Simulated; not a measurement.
**Two states of FeCuSeF**

```
F Cu Fe Se
1.0
     3.73982   -0.06560    0.01066
    -0.06560    3.68797    0.05518
     0.02315    0.11984    8.09096
F Cu Fe Se
2 2 2 2
Direct
  0.76384 0.15860 0.01190
  0.29474 0.78359 0.00251
  0.70889 0.25674 0.47612
  0.25000 0.66232 0.48071
  0.18554 0.22150 0.13850
  0.78175 0.71151 0.84212
  0.26130 0.24272 0.66946
  0.72514 0.69801 0.31258
```

Level: PBE, with U_eff = 2.19 eV on Fe d (all-electron-ortho-atomic projectors); 420 eV; 5×5×3 (shifted by 0.5, 0, 0 steps) mesh; fermi-dirac occupations (width 0.1 eV); the program, fixed geometry.

State A: Fe5 up, Fe6 up (collinear spin). State B: Fe5 up, Fe6 down (collinear spin).

Compare the two self-consistent states.

State B is lower by 5.3 meV an atom at zero smearing; in free energy at this smearing B lies -4.4 meV an atom from A. So small a gap isn't resolved on this mesh where a state is a metal.

```json
{"state": "A", "free energy (meV/atom)": "4.4", "largest moment in a small sphere (μB)": "3.28", "net moment (μB/cell)": "7.73", "gap on mesh (eV)": "metal", "pressure (GPa)": "17.0", "largest force (eV/Å)": "5.19"}
{"state": "B", "free energy (meV/atom)": "0.0", "largest moment in a small sphere (μB)": "3.28", "net moment (μB/cell)": "0.08", "gap on mesh (eV)": "0.19", "pressure (GPa)": "16.8", "largest force (eV/Å)": "5.19"}
```

Origin: a cell with some sites substituted, so it need not be a known compound. Caveats: another magnetic order, which this cell may not hold, can open a gap; the k mesh is coarse if the cell is a metal; atoms or cell far from equilibrium; the gap is not wide against the smearing.

Cost: of two timed runs behind this (inputs of 8 atoms), the shorter took 3.7 min of wall time and the longer 4.4 min, on one thread (processor not recorded). The program was a development build.
